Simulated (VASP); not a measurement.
The system is CsRe.

```xyz
2
Lattice="0.0000 3.4223 3.4223 3.4223 0.0000 3.4223 3.4223 3.4223 0.0000" Properties=species:S:1:pos:R:3 pbc="T T T"
Cs    1.7112    1.7112    1.7112
Re    3.4223    3.4223    3.4223
```

The cell was built by a generator and needn't be a form met in nature.

Base run:

| Property | Result |
| --- | --- |
| Program | VASP 6.6.1 |
| Functional | PBE |
| Potentials or basis | VASP PAW PBE potentials, release 64 (Cs_sv_GW, Re_sv_GW) |
| Cutoff | 600 eV |
| k mesh | 7 × 7 × 7 |
| Occupations | fermi-dirac, width 0.05 eV |
| Spin | no spin polarisation |

Its results: pressure -1.6 GPa.

**Question.** The run is repeated on the same cell with these changes: potentials or basis from VASP PAW PBE potentials, release 64 (Cs_sv_GW, Re_sv_GW) to VASP PAW PBE potentials, release 64 (Cs_sv, Re_pv); further incar settings from ALGO = Fast; EDIFF = 1e-07; NBANDS = 19 to ALGO = Fast; EDIFF = 1e-07; NBANDS = 18; valence electrons from 24 to 22. What comes out?

**Answer.** Pressure -0.7 GPa.

Of two timed runs behind this (PBE band structure; inputs of 2 atoms), the shorter took 3.6 min of wall time and the longer 6 min, on one MPI rank of Intel Xeon Platinum 8488C (Sapphire Rapids). Launch command: `mpirun -np 1 vasp_std > vasp.out`. The hosts were shared with other jobs.
